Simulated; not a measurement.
YbGe$_{2}$Pd$_{2}$, a known structure type with other elements, at an estimated volume

```
Pd Yb Ge
1.0
     4.21119    4.21119    0.00000
     6.31678    2.10559   -5.07299
     2.10559    6.31678   -5.07299
Pd Yb Ge
4 2 4
Direct
  0.25000 0.00000 0.50000
  0.75000 0.50000 0.00000
  0.25000 0.50000 0.00000
  0.75000 0.00000 0.50000
  0.00000 0.00000 0.00000
  0.50000 0.50000 0.50000
  0.25000 0.12500 0.12500
  0.75000 0.62500 0.62500
  0.25000 0.37500 0.37500
  0.75000 0.87500 0.87500
```

Method: PBE, with U_eff = 2.31 eV on Pd d, U_eff = 4.79 eV on Yb f (all-electron-ortho-atomic projectors), collinear spin; PAW, plane waves to 420 eV, 5×5×5 Γ-centred mesh, fermi-dirac occupations (width 0.0622 eV), atoms fixed.

The state carries no moments; the state need not be the lowest.

**Forces.** The largest is on Ge8 (and as large on other atoms): 0.96 eV/Å, components (0.00, 0.00, 0.96). It makes 121° with the line to a nearest neighbour, Pd1 at 2.46 Å.
**Contacts.** Pd–Ge at 2.46 Å: least valence density 0.46 e/Å³ and ELF 0.35 there. Ge–Ge at 2.54 Å: least valence density 0.40 e/Å³ and ELF 0.62 there. Yb–Ge at 3.24 Å: least valence density 0.12 e/Å³ and ELF 0.11 there. Both are smooth PAW fields, read partly inside the augmentation spheres.
**At the Fermi level.** It is a metal, with about 5.3 states/eV a cell as the mean within 0.25 eV of the Fermi level, mostly Ge p (42 %), Pd d (24 %) and Yb d (21 %).
**Charges.** Bader charges in e: Yb +1.35, Ge -0.02, Pd -0.65. In the mean Yb gives up most and Pd takes most.
**Stress.** The pressure is 8.3 GPa (compression positive), so with the atoms held at these fractions the cell would first expand; the forces are large, so a full relaxation may end otherwise. The principal stresses 6.5, 9.2, 9.2 GPa differ, so its shape would change too.

Origin: a known structure type with other elements, at an estimated volume, so it need not be a known compound. Caveats: the input typed no starting moments; the k mesh is coarse if the cell is a metal.

Run time: the run behind this (10 atoms in its input) took 99 s of wall time on 2 threads (processor not recorded). The program was a development build.
